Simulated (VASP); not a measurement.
# CdTe: convergence, charges projected on sites

CdTe, F-43m (no. 216), 2 atoms in the cell. PBEsol, site projections; PAW potentials Te, Cd (PBE set). VASP 6.6.1.

Wanted: projected electrons within 0.01 e.

Projected electrons: the deviation is the largest of any single atom's charge.

POSCAR:
```
CdTe
1.0
    0.0000000000      3.2050000000      3.2050000000
    3.2050000000      0.0000000000      3.2050000000
    3.2050000000      3.2050000000      0.0000000000
Te Cd
1 1
Direct
    0.7500000000      0.7500000000      0.7500000000
    0.0000000000      0.0000000000      0.0000000000
```

The series start from Cutoff ENCUT (eV): 500; k mesh: 6 × 6 × 6; PREC: Accurate. Each series keeps the choices made before it, and each single choice may use up half of a tolerance. Times cover all steps of a run.

## Cutoff ENCUT (eV)

| Cutoff ENCUT (eV) | Projected electrons, largest deviation (e) | Time (s) |
|---|---|---|
| 300 | 0.027 | 9.2 |
| 400 | 0.006 | 16 |
| 500 | 0.003 | 14 |
| 700 (reference) | 0.000 | 29 |

Chosen: 500, the loosest value from which every tighter one stays within half of the tolerance.

## k mesh

| k mesh | Projected electrons, largest deviation (e) | Time (s) |
|---|---|---|
| 3 × 3 × 3 | 0.028 | 12 |
| 4 × 4 × 4 | 0.013 | 12 |
| 6 × 6 × 6 | 0.002 | 14 |
| 8 × 8 × 8 | 0.001 | 18 |
| 10 × 10 × 10 (reference) | 0.000 | 24 |

Chosen: 6 × 6 × 6.

## PREC

| PREC | Projected electrons, largest deviation (e) | Time (s) |
|---|---|---|
| Accurate | 0.000 | 14 |
| Normal | 0.000 | 9.1 |
| Single | 0.001 | 8.5 |

Chosen: Single, the fastest of those that stay within half of the tolerance.

## All choices together

| Input | Projected electrons, largest deviation (e) | Time (s) |
|---|---|---|
| program defaults, k points 0.5 per Å apart (naive) | 0.019 | 4.0 |
| chosen settings | 0.003 | 8.5 |
| reference settings throughout | 0.000 | 42 |

The tolerance is met.

## The input

INCAR.step1:
```
  ALGO = Normal
  EDIFF = 1E-6
  ENCUT = 500
  GGA = PS
  ISMEAR = 0
  KPAR = 2
  LASPH = T
  LCHARG = F
  LREAL = F
  LWAVE = T
  NBANDS = 16
  NELM = 120
  PREC = Single
  SIGMA = 0.02
```

INCAR.step2, as INCAR.step1 but for:
```
- ALGO = Normal
- LWAVE = T
- NELM = 120
+ ALGO = None
+ ISTART = 1
+ LORBIT = 11
+ LWAVE = F
+ NELM = 1
```

INCAR.step3, as INCAR.step2 but for:
```
- LORBIT = 11
+ LORBIT = 1
+ RWIGS = 1.380 1.440
```

KPOINTS:
```
Automatic mesh
0
Gamma
  6 6 6
  0 0 0
```

Commands (each step's output is kept before the next begins):
```
cat potpaw_PBE.64/Te/POTCAR potpaw_PBE.64/Cd/POTCAR > POTCAR
cp INCAR.step1 INCAR
mpirun -np 2 vasp_std > vasp.out
cp INCAR.step2 INCAR
mpirun -np 2 vasp_std > vasp.out
cp INCAR.step3 INCAR
mpirun -np 2 vasp_std > vasp.out
```

Limits: no moments are computed without spin; projected charges hang on the spheres or projectors and don't add up to the electrons in the cell.

The chosen input took VASP 6.6.1 8.5 s on 2 cores (Intel Xeon Platinum 8559C (Emerald Rapids)), a shared host.
